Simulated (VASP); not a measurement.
**A VASP 6.6.1 single-point calculation on SrZrO3**

INCAR

```
ENCUT = 520
NSW = 0
GGA = PE
LASPH = .TRUE.
NELM = 79
ISIF = 2
LCHARG = .FALSE.
PREC = Accurate
LWAVE = .FALSE.
SIGMA = 0.02
IBRION = -1
LREAL = .FALSE.
EDIFF = 1E-7
ISMEAR = -1
NBANDS = 19
```

KPOINTS

```
KPOINTS created by Atomic Simulation Environment
0
Gamma
6 6 6
0 0 0
```

POSCAR

```
Sr Zr O
 1.0000000000000000
     4.1476675948706001   -0.0000000000000000    0.0000000000000000
    -0.0000000000000000    4.1476675948706001    0.0000000000000000
     0.0000000000000000    0.0000000000000000    4.1476675948706001
 Sr  Zr  O
   1   1   3
Cartesian
  0.0000000000000000 -0.0000000000000000 -0.0000000000000000
  2.0738337974353001  2.0738337974353001  2.0738337974353001
  2.0738337974353001  2.0738337974353001  0.0000000000000000
  2.0738337974353001 -0.0000000000000000  2.0738337974353001
 -0.0000000000000000  2.0738337974353001  2.0738337974353001
```

The recommended PBE PAW datasets give the neutral cell 40 valence electrons.

Command

```
mpirun -np 1 vasp_std
```

Standard output (part)

```
POSCAR found type information on POSCAR SrZrO
 POSCAR found :  3 types and       5 ions
 LDA part: xc-table for (Slater+PW92), standard interpolation
|     EEEEEEE  RRRRRR   RRRRRR   OOOOOOO  RRRRRR      ###     ###     ###     |
|     E        R     R  R     R  O     O  R     R     ###     ###     ###     |
|     E        R     R  R     R  O     O  R     R     ###     ###     ###     |
|     EEEEE    RRRRRR   RRRRRR   O     O  RRRRRR       #       #       #      |
|     E        R    R   R    R   O     O  R    R      ###     ###     ###     |
|     EEEEEEE  R     R  R     R  OOOOOOO  R     R     ###     ###     ###     |
|     The number of bands is not sufficient to hold all electrons. I am       |
|     sorry, but this calculation does not make sense. If you want to         |
|     calculate only selected states, you need to set either EFERMI or        |
|     EREF. EREF specifies around which energy states are supposed to be      |
|     calculated.                                                             |
|     I found NBANDS = 19, NELECT = 40.                                       |
|       ---->  I REFUSE TO CONTINUE WITH THIS SICK JOB ... BYE!!! <----       |
```

VASP stopped before the first electronic step.

**Question.** Why shouldn't this run be trusted?

**Answer.** Too few bands. VASP stopped before the first electronic step.

The VASP run behind this (5 atoms in its input) lasted 0.8 s of wall time on one MPI rank of Intel Xeon Platinum 8488C. The host was shared with other jobs.
